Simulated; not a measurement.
# K3Sb

```yaml
crystal:
  lattice:
    - [0.00000, 4.27529, 4.27529]
    - [4.27529, 0.00000, 4.27529]
    - [4.27529, 4.27529, 0.00000]
  atoms:
    - { symbol: Sb, position: [0.00000, 0.00000, 0.00000] }
    - { symbol: K, position: [0.50000, 0.50000, 0.50000] }
    - { symbol: K, position: [0.25000, 0.25000, 0.25000] }
    - { symbol: K, position: [0.75000, 0.75000, 0.75000] }
```

Atoms are numbered in the order listed.

The cell was built from the D03 type and relaxed in the same program, and has space group Fm-3m; it needn't be a known or the stable phase.

Spin–orbit coupling is left out, though it moves levels of the heavy atoms by tenths of an eV or more.

All numbers are computed: DFT, PBE, all-electron LAPW, scalar-relativistic; DFT, PBE, PAW with the program's default frozen-core files, scalar-relativistic.

For LAPW: a Γ-centred 7×7×7 k mesh, Fermi–Dirac smearing of 0.08 eV, basis error target 1 meV/atom, no spin polarisation. PAW takes a cutoff of 420 eV at this cell. The runs share mesh, smearing and spin set-up. Values come from LAPW unless marked.

```yaml
Band_gap: 0.68 eV, direct at Γ
Löwdin_charges_with_0.23_e_of_the_cell_spilling_out_of_the_atomic_basis_so_their_sizes_and_signs_hang_on_that_basis: Sb1 -1.54, K2 0.64, K3 0.56 e
Bader_charges_from_the_PAW_run: Sb1 -2.02, K2 +0.69, K3 +0.66 e
Volume_per_atom: 39.07 Å³
Pressure_at_this_cell: 0.03 GPa
```

Cost: two timed runs behind this (inputs of 4 atoms) took 25 s of wall time each, on one thread (processor not recorded). The program was a development build.
